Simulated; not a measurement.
Sn5Ge2Se: start and end of a relaxation

Recipe of this trial structure of Sn5Ge2Se: species swapped into a database cell of Sr2H5Rh (I4mm, No. 107), with Ge on the Sr sites, Sn on the H sites and Se on the Rh sites. Lengths were set from tabulated atomic sizes, so they are only a guess.

start.xyz

```xyz
8
Lattice="-3.2653 3.2653 4.7458 3.2653 -3.2653 4.7458 3.2653 3.2653 -4.7458" Properties=species:S:1:pos:R:3 pbc="T T T"
Sn   -1.8188    1.8188    4.6914
Sn    1.4464    1.4464   -0.0544
Sn    1.8188    1.8188    4.6914
Sn    1.8188   -1.8188    4.6914
Sn    0.0000    0.0000    2.2732
Ge    0.0000    3.2653    2.3669
Ge    3.2653    0.0000    2.3669
Se    0.0000    0.0000    0.0730
```

Computed with DFT PBE, scalar-relativistic, plane waves, PAW. Cutoff 420 eV, Gaussian smearing, Γ-centred meshes. Cell and atoms relax first on a coarse mesh, the cell is then made exact in the group found at 0.06 to 0.08 Å, and last on a converged mesh; the steps can't lower the symmetry of their start. No spin polarisation.

end.xyz

```xyz
8
Lattice="-3.4818 3.4818 4.3528 3.4818 -3.4818 4.3528 3.4818 3.4818 -4.3528" Properties=species:S:1:pos:R:3 pbc="T T T"
Sn   -1.7236    1.7236    4.6292
Sn    1.7583    1.7583    0.2764
Sn    1.7236    1.7236    4.6292
Sn    1.7236   -1.7236    4.6292
Sn    0.0000    0.0000    2.6634
Ge    0.0000    3.4818    1.8753
Ge    3.4818    0.0000    1.8753
Se    0.0000    0.0000    7.4800
```

The symmetry stays I4mm (No. 107). The volume per atom grows by 4.3 %, from 25.3 to 26.4 Å³. The shortest distance goes from 2.05 Å (Sn–Se) to 2.90 Å (Sn–Se). The ratio c/a of the conventional cell changes by a factor of 0.86. The end is written in a standard setting, so origin, axes and order of atoms can differ from the start's.

For Sn5Ge2Se, the volume per atom is 26.38 Å³, the density is 6.43 g/cm³ and the formation energy is +0.09 eV/atom. The gap on the 6×6×6 mesh of the 8-atom cell is 0 eV (a metal).

Energies over the elements count from the elements' standard structures at the same level, with no fitted energy shifts. The references include grey tin. It can't be a ground state, since the elements alone are lower.

The last run used Gaussian smearing of 0.10 eV. The reference form of Se is held partly by dispersion forces, which this level lacks. A later test with randomly moved atoms led to a structure 56 meV/atom lower, so this end is a saddle point or a shallow minimum. Another cell of the same search, in R-3m, lies 76 meV/atom lower, so this cell isn't the stable form at this level.

Timing: 3 of the runs behind this (PBE cell relaxation; inputs of 8 atoms) took 78 s to 13 min of wall time each, on one thread of Intel Xeon 6975P-C (Granite Rapids). Launch command: `dft run input.yaml --threads 1 --pin off --max-ram 2560MiB --backend cpu --events-out ev --progress --plain --runs-dir out`. The hosts were shared with other jobs. The program was a development build.
